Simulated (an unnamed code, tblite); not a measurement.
# AlGa₃N₄ with GFN2-xTB from a Python script

These are simulated results from tblite 0.8.0, not measurements. The cell was built from a prototype and was relaxed with r2SCAN in plane waves (unnamed code). It may be hypothetical. All runs are without spin polarisation.

It is cubic, P-43m (No. 215); a = 4.465 Å in the conventional setting, 11.13 Å³ an atom. Around Al lie 4 N at 1.89 Å; around N lie 1 Al at 1.89 Å and 3 Ga at 1.95 Å; around Ga lie 4 N at 1.95 Å.

tblite solves periodic systems at the zone centre alone, so the script builds a cluster of 2×2×2 conventional cells (64 atoms), which folds in a coarse mesh of k points.

Input script:

```python
import json
from ase import Atoms
from ase.build import make_supercell
from ase.units import Bohr, GPa, Hartree
from tblite.interface import Calculator

atoms = Atoms(['Al', 'N', 'Ga', 'N', 'Ga', 'N', 'Ga', 'N'],
              cell=[[4.465464, -0.0, -0.0], [-0.0, 4.465464, 0.0], [-0.0, 0.0, 4.465464]],
              scaled_positions=[[-0.0, -0.0, 0.0], [0.244659, 0.244659, 0.244659], [0.5, 0.5, 0.0], [0.755341, 0.755341, 0.244659], [0.5, -0.0, 0.5], [0.755341, 0.244659, 0.755341], [-0.0, 0.5, 0.5], [0.244659, 0.755341, 0.755341]],
              pbc=True)
cluster = make_supercell(atoms, [[2, 0, 0], [0, 2, 0], [0, 0, 2]])
calc = Calculator('GFN2-xTB', cluster.numbers, cluster.positions / Bohr, lattice=cluster.cell[:] / Bohr, periodic=cluster.pbc)
calc.set('temperature', 0.02 / Hartree)
calc.set('max-iter', 150)
res = calc.singlepoint()
levels = res.get('orbital-energies') * Hartree
nv = round(res.get('orbital-occupations').sum() / 2)
cells = len(cluster) // len(atoms)
out = {'energy_per_cell': res.get('energy') * Hartree / cells, 'homo': levels[nv - 1], 'lumo': levels[nv],
       'stress': (-res.get('virial') * Hartree / cluster.get_volume() / GPa).tolist(), 'charges': res.get('charges')[:len(atoms)].tolist(), 'electrons': 2 * nv / cells}
json.dump(out, open('results.json', 'w'))
for key, value in out.items():
    print(key, value)
```

Command: `python run.py`.

The log:

```
------------------------------------------------------------
  cycle        total energy    energy error   density error
------------------------------------------------------------
      1     -124.0764227216  -1.2476091E+02   4.1513358E-01
      2     -126.9807726354  -2.9043499E+00   2.5368977E-01
      3     -129.8262419207  -2.8454693E+00   2.1197404E-01
      4     -133.6910288530  -3.8647869E+00   8.6049457E-02
      5     -133.5989209361   9.2107917E-02   4.8283492E-02
      6     -133.7226569345  -1.2373600E-01   1.9368303E-02
      7     -133.7439289156  -2.1271981E-02   8.7043258E-03
      8     -133.7381189476   5.8099679E-03   9.4300901E-03
      9     -133.7458495537  -7.7306061E-03   4.5798277E-03
     10     -133.7469278986  -1.0783449E-03   2.7027127E-03
     11     -133.7474822380  -5.5433947E-04   3.7375850E-04
     12     -133.7474907332  -8.4951739E-06   1.1234509E-04
     13     -133.7474915420  -8.0876740E-07   4.8350919E-05
     14     -133.7474916824  -1.4047248E-07   2.1041874E-05
     15     -133.7474916743   8.1847702E-09   1.2410117E-05
------------------------------------------------------------

energy_per_cell -454.9318282173804
homo -11.952970035587319
lumo -9.746996693183846
stress [[-5.394665501337866, -1.4020764464791176e-05, -1.402076466351832e-05], [-1.4020764464073137e-05, -5.3946655013376565, -1.4020764908083709e-05], [-1.4020764663023243e-05, -1.4020764906757279e-05, -5.394665501337919]]
charges [0.5857204612317638, -0.3320341963941682, 0.24746743151556805, -0.33204624418506556, 0.24746743151597028, -0.3320462441841212, 0.24746743151604622, -0.33204624418436235]
electrons 32.0
```

The cycle table is in hartree for the whole cluster, and the lines after it are in eV (the energy for one cell). The printed stress is in GPa and positive in compression, and the pressure is its mean diagonal.

GFN2-xTB gives a gap of 2.21 eV. On the same cell, plane-wave PBE (unnamed code, 6×6×6 k points and the special points) gives a gap of 2.36 eV and r2SCAN a gap of 2.82 eV; on shared hosts these took about 6.2 and 16 core-seconds on the 8-atom cell. Semilocal gaps usually lie below measured ones. xTB was fitted to molecules, so gaps, charges and pressures of solids can be far off, and the gap also depends on the size of the cluster.

The same script was run on cells scaled at fixed shape and fractional coordinates:

```tsv
volume (Å³/atom)	energy (meV/atom)	pressure (GPa, positive in compression)	gap (eV)
9.79	31.3	15.29	2.83
10.46	-5.9	2.99	2.50
11.13	0.0	-5.39	2.21
11.80	35.1	-11.19	1.95
12.47	90.5	-15.24	1.71
```

A Birch-Murnaghan fit puts the minimum at 10.68 Å³/atom, 4.0 % below the given cell, with a bulk modulus of 144 GPa at fixed shape.

xTB was fitted mostly to molecules, and a small cluster samples few k points, so gaps, pressures and kinks along a curve can be far from a solid's.
